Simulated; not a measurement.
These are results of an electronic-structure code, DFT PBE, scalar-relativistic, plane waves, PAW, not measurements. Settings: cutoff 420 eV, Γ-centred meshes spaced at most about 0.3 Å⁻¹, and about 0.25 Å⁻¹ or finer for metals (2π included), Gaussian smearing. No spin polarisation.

All energies are static (0 K, no zero-point motion).

Compare these two cells of H3Rh, each relaxed at this level.

1. Space group Pm-3m (No. 221), cubic, a = 2.836 Å. H has 4 Rh at 2.01 Å and 8 H at 2.01 Å; Rh has 12 H at 2.01 Å.

2. Space group Pm-3m (No. 221), cubic, a = 3.325 Å. H is surrounded by 2 Rh at 1.66 Å; around Rh lie 6 H at 1.66 Å.

Problem. Which form is favoured at zero pressure, and by what margin per atom?

Solution. Cell 1 is lower, by 57 meV/atom. Cell 1 has the Cu3Au (L1_2) type, space group Pm-3m (No. 221), 5.7 Å³/atom and no gap on its mesh; cell 2 has the anti-ReO3 type, space group Pm-3m (No. 221), 9.2 Å³/atom and no gap. Counting H atoms around Rh (those within 1.25 times the shortest such distance or 1.15 times the sum of covalent radii), cell 1 has Rh 12 and cell 2 has Rh 6. The denser one is the lower, and pressure would at first widen the difference. Even the lower one lies +0.22 eV/atom against the reference forms of the elements (uncorrected), so neither is stable at this level. Both come from invented guesses.

With hydrogen, zero-point motion can shift such differences by 10 meV/atom or more. Cells relaxed within their symmetry can be saddle points.
